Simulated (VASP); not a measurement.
# TePt (P-6m2) in VASP: equation of state, part 2 of 2

VASP 6.6.1. The steps go on from the part before.

## Step 4: Equation of state, PBE, 25.62 Å³/atom (volume scaled by 0.98)

The input, INCAR:

```
SYSTEM = TePt
ALGO = Normal ; EDIFF = 1E-7
ENCUT = 520 ; GGA = PE
ISIF = 2 ; ISMEAR = -1
LASPH = .TRUE. ; LCHARG = .FALSE.
LREAL = .FALSE. ; LWAVE = .FALSE.
NBANDS = 15 ; NELM = 100
PREC = Accurate ; SIGMA = 0.05
```

The input, KPOINTS:

```
k-points
0
G
  8 8 7
  0 0 0
```

The input, POSCAR:

```
TePt
1.0
    3.9283322593      0.0000000000      0.0000000000
   -1.9641661346      3.4020355361      0.0000000000
    0.0000000000      0.0000000000      3.8338576605
Pt Te
1 1
Direct
    0.0000000000      0.0000000000      0.0000000000
    0.6666666667      0.3333333333      0.5000000000
```

Potentials or basis: VASP PAW PBE potentials, release 64 (Pt, Te).

On the command line:

```console
> cat potpaw_PBE.64/Pt/POTCAR potpaw_PBE.64/Te/POTCAR > POTCAR
> mpirun -np 1 vasp_std > vasp.out
```

OUTCAR:

```text
SYSTEM = TePt
   EDIFF = 1E-7
   ENCUT = 520
   GGA = PE
   ISIF = 2
   ISMEAR = -1
   LASPH = .TRUE.
   LREAL = .FALSE.
   NELM = 100
   PREC = Accurate

 Found     40 irreducible k-points:

 Following reciprocal coordinates:
            Coordinates               Weight
  0.000000  0.000000  0.000000      1.000000
  0.125000  0.000000  0.000000      6.000000
  0.250000  0.000000  0.000000      6.000000
  0.375000 -0.000000  0.000000      6.000000
  0.500000  0.000000  0.000000      3.000000
  0.125000  0.125000  0.000000      6.000000
   k-points           NKPTS =     40   k-points in BZ     NKDIM =     40   number of bands    NBANDS=     15
   number of dos      NEDOS =    301   number of ions     NIONS =      2
   total plane-waves  NPLWV =  27000
   dimension x,y,z NGX =    30 NGY =   30 NGZ =   30
   dimension x,y,z NGXF=    60 NGYF=   60 NGZF=   60
   ions per type =               1   1
   NGX,Y,Z   is equivalent  to a cutoff of  12.70, 12.70, 13.01 a.u.
   NGXF,Y,Z  is equivalent  to a cutoff of  25.39, 25.39, 26.02 a.u.
 SYSTEM =  TePt
   PREC   = accura    normal or accurate (medium, high low for compatibility)
   ISTART =      0    job   : 0-new  1-cont  2-samecut
   ICHARG =      2    charge: 1-file 2-atom 10-const
   ISPIN  =      1    spin polarized calculation?
   LNONCOLLINEAR =      F non collinear calculations
   LSORBIT =      F    spin-orbit coupling
   LASPH  =      T    aspherical Exc in radial PAW
   ENCUT  =  520.0 eV  38.22 Ry    6.18 a.u.   7.30  7.30  7.13*2*pi/ulx,y,z
   NELM   =    100;   NELMIN=  2; NELMDL= -5     # of ELM steps
   EDIFF  = 0.1E-06   stopping-criterion for ELM
   LREAL  =      F    real-space projection
   EDIFFG = 0.1E-05   stopping-criterion for IOM
   NSW    =      0    number of steps for IOM
   IBRION =     -1    ionic relax: 0-MD 1-quasi-New 2-CG
   NFREE  =      0    steps in history (QN), initial steepest desc. (CG)
   ISIF   =      2    stress and relaxation
   ISYM   =      2    0-nonsym 1-usesym 2-fastsym
   POTIM  = 0.5000    time-step for ionic-motion
   TEBEG  =    0.0;   TEEND  =   0.0 temperature during run
   PSTRESS=    0.0 pullay stress
   NELECT =      16.0000    total number of electrons
   NUPDOWN=      -1.0000    fix difference up-down
   EMIN   =  10.00;   EMAX   =-10.00  energy-range for DOS
   EFERMI =   0.00;   METHOD = LEGACY
   ISMEAR =    -1;   SIGMA  =   0.05  broadening in eV -4-tet -1-fermi 0-gaus
   EFERMI_NEDOS =   21; number of points for ismear=-14 and -15
   IALGO  =     38    algorithm
   IMIX   =      4    mixing-type and parameters
     AMIX     =   0.40;   BMIX     =  1.00
     AMIX_MAG =   1.60;   BMIX_MAG =  1.00
  volume/ion in A,a.u.               =      25.62       172.88
  Fermi-wavevector in a.u.,A,eV,Ry     =   1.110675  2.098872 16.784144  1.233600
  Thomas-Fermi vector in A             =   2.247230
   LORBIT       =      0    0 simple, 1 ext, 2 COOP (PROOUT), +10 PAW based schemes
   GGA     = PE    functional components
[... 5 lines left out ...]
 non-spin polarized calculation
  energy-cutoff  :      520.00
  volume of cell :       51.24
 maximum number of plane-waves:      1394
 NGX is ok and might be reduce to    30
   NGX = 15   NGY = 15   NGZ = 15

 number of electron      16.0000002 magnetization

 Free energy of the ion-electron system (eV)
  ---------------------------------------------------
  ext. energy  EPLUGINS =         0.00000000
  ---------------------------------------------------
  free energy    TOTEN  =        -8.81909113 eV

  energy without entropy =       -8.80647774  energy(sigma->0) =       -8.81278443

 E-fermi :   6.9214     XC(G=0): -10.4000

 val. band max:        6.8712340482   @ k =   0.3750  -0.0000   0.1429
 cond. band min:       6.9469642929   @ k =   0.2500   0.2500   0.2857
 fundamental gap:      0.0757302447
 Fermi energy:         6.9213843349

 k-point     1 :       0.0000    0.0000    0.0000
  band No.  band energies     occupation
      1      -5.8363      2.00000
      2       3.6979      2.00000
      3       3.6979      2.00000
      4       3.7723      2.00000
      5       4.7913      2.00000
      6       4.7913      2.00000
      7       5.4314      2.00000
      8       7.4499      0.00005
      9       7.8772      0.00000
     10       7.8772      0.00000
     11      13.0405      0.00000
     12      13.4422      0.00000
     13      13.4422      0.00000
     14      17.1812      0.00000
[... 77 lines left out ...]
      2       2.6498      2.00000
      3       3.9025      2.00000
      4       3.9074      2.00000
      5       4.0469      2.00000
      6       4.7351      2.00000
      7       5.7846      2.00000
      8       6.8554      1.57806
      9       6.8591      1.55337
     10       9.5108      0.00000
     11      12.7134      0.00000
     12      13.9647      0.00000
     13      15.2551      0.00000
     14      16.0932      0.00000
     15      19.3444      0.00000

 [... further k-points ...]

------------------------ aborting loop because EDIFF is reached ----------------------------------------

  FORCE on cell =-STRESS in cart. coord.  units (eV):
  Direction    XX          YY          ZZ          XY          YZ          ZX
  --------------------------------------------------------------------------------------
  -------------------------------------------------------------------------------------
  Total       -2.9329348     -2.9329348     -4.5149994      0.0000000      0.0000000     -0.0000000
  in kB      -91.7127999    -91.7128001   -141.1839197      0.0000001      0.0000000     -0.0000000
  external PRESSURE =    -108.2031732 kB  Pullay stress =       0.0000000 kB

 VOLUME and BASIS-vectors are now :
 -----------------------------------------------------------------------------
  energy-cutoff  :      520.00
  volume of cell :       51.24
      direct lattice vectors                 reciprocal lattice vectors
     3.928332259  0.000000000  0.000000000     0.254560952  0.146970834  0.000000000
    -1.964166135  3.402035536  0.000000000     0.000000000  0.293941668  0.000000000
     0.000000000  0.000000000  3.833857661     0.000000000  0.000000000  0.260833888

 POSITION                                       TOTAL-FORCE (eV/Angst)
 -----------------------------------------------------------------------------------
      0.00000      0.00000      0.00000        -0.000000     -0.000000      0.000000
      1.96417      1.13401      1.91693         0.000000      0.000000      0.000000
 -----------------------------------------------------------------------------------
    total drift:                               -0.000000      0.000000      0.000000

  FREE ENERGIE OF THE ION-ELECTRON SYSTEM (eV)
  ---------------------------------------------------
  free  energy   TOTEN  =        -8.8190911295 eV

  energy  without entropy=       -8.8064777398  energy(sigma->0) =       -8.81278443
```

stdout:

```text
POSCAR found type information on POSCAR PtTe
 POSCAR found :  2 types and       2 ions
 scaLAPACK will be used
 LDA part: xc-table for (Slater+PW92), standard interpolation
 POSCAR, INCAR and KPOINTS ok, starting setup
 FFT: planning ... GRIDC
 FFT: planning ... GRID_SOFT
 FFT: planning ... GRID
 WAVECAR not read
 entering main loop
```

It took 28 s on 1 thread of Intel Xeon Platinum 8259CL at 2.50GHz (Skylake/Cascade Lake), shared host; peak memory 0.18 GiB.

What came out:

```yaml
Free_energy: -8.8191 eV
Pressure: -10.8 GPa
Band_gap_on_the_k_mesh: none (metal or under the smearing width)
```

## Step 5: Equation of state, PBE, 26.66 Å³/atom (volume scaled by 1.02)

The input, INCAR:

```
  PREC = Accurate
  ENCUT = 520
  EDIFF = 1E-7
  ISMEAR = -1
  SIGMA = 0.05
  LREAL = False
  LASPH = True
  NELM = 60
  ALGO = Normal
  ISIF = 2
  LWAVE = False
  LCHARG = False
  GGA = PE
  NBANDS = 15
```

The input, KPOINTS:

```
regular mesh
0
Gamma
  8 8 7
```

The input, POSCAR:

```
TePt
1.0
    3.9810678441      0.0000000000      0.0000000000
   -1.9905339271      3.4477058923      0.0000000000
    0.0000000000      0.0000000000      3.8853249786
Pt Te
1 1
Direct
    0.0000000000      0.0000000000      0.0000000000
    0.6666666667      0.3333333333      0.5000000000
```

On the command line:

```console
> cat potpaw_PBE.64/Pt/POTCAR potpaw_PBE.64/Te/POTCAR > POTCAR
> mpirun -np 1 vasp_std > vasp.out
```

Run time: 28 s. Hardware: 1 thread of Intel Xeon Platinum 8259CL at 2.50GHz (Skylake/Cascade Lake), shared host; peak memory 0.18 GiB.

It converged, with:

```yaml
Free_energy: -8.6667 eV
Pressure: -12.5 GPa
Band_gap_on_the_k_mesh: none (metal or under the smearing width)
```

## Step 6: Equation of state, PBE, 27.19 Å³/atom (volume scaled by 1.04)

The input, INCAR:

```
SYSTEM = TePt
PREC = Accurate ; ENCUT = 520
EDIFF = 1E-7 ; ISMEAR = -1
SIGMA = 0.05 ; LREAL = .False.
LASPH = .True. ; NELM = 80
ALGO = Normal ; ISIF = 2
LWAVE = .False. ; LCHARG = .False.
GGA = PE ; NBANDS = 15
```

The input, KPOINTS:

```
Automatic mesh
0
Gamma
  8 8 7
  0 0 0
```

The input, POSCAR:

```
TePt
1.0
    4.0069196584      0.0000000000      0.0000000000
   -2.0034598343      3.4700942202      0.0000000000
    0.0000000000      0.0000000000      3.9105550685
Pt Te
1 1
Direct
    0.0000000000      0.0000000000      0.0000000000
    0.6666666667      0.3333333333      0.5000000000
```

Potentials or basis: VASP PAW PBE potentials, release 64 (Pt, Te).

On the command line:

```console
> cat potpaw_PBE.64/Pt/POTCAR potpaw_PBE.64/Te/POTCAR > POTCAR
> mpirun -np 1 vasp_std > vasp.out
```

It took 29 s on 1 thread of Intel Xeon Platinum 8259CL at 2.50GHz (Skylake/Cascade Lake), shared host; peak memory 0.19 GiB.

Results (log left out):

```yaml
Free_energy: -8.5830 eV
Pressure: -13.2 GPa
Band_gap_on_the_k_mesh: none (metal or under the smearing width)
```

## Step 7: Equation of state, PBE, 27.71 Å³/atom (volume scaled by 1.06)

The input, INCAR:

```
SYSTEM = TePt
PREC = Accurate
ENCUT = 520
EDIFF = 1E-7
ISMEAR = -1
SIGMA = 0.05
LREAL = .FALSE.
LASPH = .TRUE.
NELM = 100
ALGO = Normal
ISIF = 2
LWAVE = .FALSE.
LCHARG = .FALSE.
GGA = PE
NBANDS = 15
```

The input, KPOINTS:

```
Automatic mesh
0
G
  8 8 7
  0 0 0
```

The input, POSCAR:

```
TePt
1.0
    4.0324421277      0.0000000000      0.0000000000
   -2.0162210690      3.4921973271      0.0000000000
    0.0000000000      0.0000000000      3.9354637342
Pt Te
1 1
Direct
    0.0000000000      0.0000000000      0.0000000000
    0.6666666667      0.3333333333      0.5000000000
```

On the command line:

```console
> cat potpaw_PBE.64/Pt/POTCAR potpaw_PBE.64/Te/POTCAR > POTCAR
> mpirun -np 1 vasp_std > vasp.out
```

Wall time 27 s (1 thread of Intel Xeon Platinum 8259CL at 2.50GHz (Skylake/Cascade Lake), shared host); peak memory 0.19 GiB.

The run converged. Its results:

```yaml
Free_energy: -8.4956 eV
Pressure: -13.7 GPa
Band_gap_on_the_k_mesh: none (metal or under the smearing width)
```

## Step 8: Equation of state, PBE

Potentials or basis: VASP PAW PBE potentials, release 64 (Pt, Te).

This step only gathers the single runs of the series.

What came out:

```yaml
Equilibrium_volume: "22.32 Å³/atom (rough: see the caveat)"
Bulk_modulus_at_fixed_shape_and_positions: 114 GPa (rough)
```

Energy against volume, from the lowest point:
```csv
volume (Å³/atom),energy (meV/atom)
24.573,0.00
25.096,29.63
25.618,63.09
26.141,99.82
26.664,139.31
27.187,181.12
27.710,224.86
```

Caveat: the minimum lies near or beyond the end of the volumes run; the cell was scaled at fixed shape and fractional positions, which overstates the stiffness of a crystal with free parameters, most of all of layers and chains. Spin-orbit coupling is left out, which matters for the levels of Pt, Te.
